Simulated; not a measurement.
Level of theory: DFT PBE, scalar-relativistic, plane waves, PAW. All cells share a 420 eV cutoff and Γ-centred k meshes spaced at most about 0.3 Å⁻¹ (about 0.25 or finer for metals, 2π included). No spin polarisation.

Temperature and zero-point effects are left out.

Two relaxed structures of CdTeSe4:

A.

```
Cd Te Se
1.0
     0.00000    4.13229    4.13229
     4.13229    0.00000    4.13229
     4.13229    4.13229    0.00000
Cd Te Se
1 1 4
Direct
  0.75000 0.75000 0.75000
  0.00000 0.00000 0.00000
  0.37735 0.86794 0.37735
  0.37735 0.37735 0.37735
  0.86794 0.37735 0.37735
  0.37735 0.37735 0.86794
```

B.

```
Cd Te Se
1.0
     4.76350    0.00000    0.00000
    -2.38175    4.12531    0.00000
     0.00000    0.00000    7.32762
Cd Te Se
1 1 4
Cartesian
  0.0000 0.0000 0.0000
  0.0000 0.0000 3.6638
  0.0000 2.7502 5.4944
  2.3817 1.3751 5.4944
  2.3817 1.3751 1.8332
  0.0000 2.7502 1.8332
```

Task: Which form is favoured at zero pressure, and by what margin per atom?

Result: B is lower, by 174 meV/atom. A has space group F-43m (No. 216), 23.5 Å³/atom and no gap on its mesh; B has space group P6/mmm (No. 191), 24.0 Å³/atom and no gap. Counting Se or Te atoms around Cd (for each partner element, those within 1.25 times its shortest distance or 1.15 times the sum of covalent radii, where it is the nearest in units of that sum or under 1.3; the shortest distance is added where it is long for a bond), A has Cd 16 from 3.4 Å and B has Cd 14 from 3.3 Å. Even the lower one lies +0.38 eV/atom against the reference forms of the elements (uncorrected), so neither is stable at this level. In A, around Cd lie 12 Se at 3.42 Å and 4 Te at 3.58 Å; Te is surrounded by 12 Se at 3.43 Å and 4 Cd at 3.58 Å; around Se lie 6 Se at 2.87–2.98 Å, 3 Cd at 3.42 Å and 3 Te at 3.43 Å. In B, Cd is surrounded by 12 Se at 3.31 Å and 2 Te at 3.66 Å; Te is surrounded by 12 Se at 3.30 Å and 2 Cd at 3.66 Å; around Se lie 3 Se at 2.75 Å, 3 Te at 3.30 Å and 3 Cd at 3.31 Å. Both come from invented guesses. The lowest form computed isn't among them: it has space group P4/mmm (No. 123), 26.8 Å³/atom and lies 247 meV/atom below the best shown.

These runs have no spin–orbit coupling, which can matter for Te. Cells relaxed within their symmetry can be saddle points. Some structure types and database cells were kept out of the candidates from the start, so a known form may be missing.
